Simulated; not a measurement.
## Which arrangement of a defect in 4H-SiC is lowest?

Calculated with an electronic-structure code (density functional theory, PAW, plane waves); no spin–orbit coupling unless a column names it. Supercell Si48C49, charge +2, a = 9.234 Å, b = 10.663 Å, c = 10.076 Å, α = 90.00°, β = 90.00°, γ = 90.00°, the single k point (¼, ¼, ¼) without its symmetry partners. All starts hold the same atoms, so total energies compare directly. Each was relaxed with PBEsol in a fixed cell.

Starts (places in fractions of the cell):
- start 1: an added C started as a split pair with a C atom at (0.500, 0.417, 0.438) (h site)
- start 2: an added C started as a split pair with a Si atom at (0.333, 0.500, 0.500) (k site)
- start 3: C started in the widest void at (0.875, 0.604, 0.344)

Task: Which start is likely to end lowest, and by about how much?

Result: PBEsol: start 3, by 0.02 eV over the next.

```
  start  PBEsol energy above the lowest (eV)  moment (μB; PBEsol)       nearest atoms at the end (Å)
start 1                                 0.02                 0.0‡  C 1.27, Si 1.89, Si 1.89, Si 2.51
start 2                                 1.36                 0.0‡   C 1.52, C 1.52, Si 1.85, Si 2.01
start 3                                 0.00                 0.0‡  C 1.27, Si 1.89, Si 1.89, Si 2.54
```

The two lowest structures lie within 0.02 eV by PBEsol, inside the errors of such a cell. In start 3 an atom moved over 1.2 Å, so the end is another structure than the start's name says.

Nearest atoms count from the first placed atom, else from the first vacant site. Each end is a point of small forces, not tested as a minimum, and a lower structure may exist that no start reached.

‡ the moment ended far from its start, and no run at another spin was made to compare.

Time and hardware: 3 timed runs behind this (inputs of 97 atoms) took 11 to 13 s of wall time each, on one NVIDIA GB200 GPU, with 8 threads of Arm Neoverse V2. For example: PBEsol relaxation, 12 s. Launch command: `dft run in.yaml --threads 8 --pin off --max-ram 118750MiB --runs-dir r --events-out ev --progress --plain --backend cuda --devices 0, --max-vram 170GiB`. The hosts were shared, so the times are rough. The program was a development build.
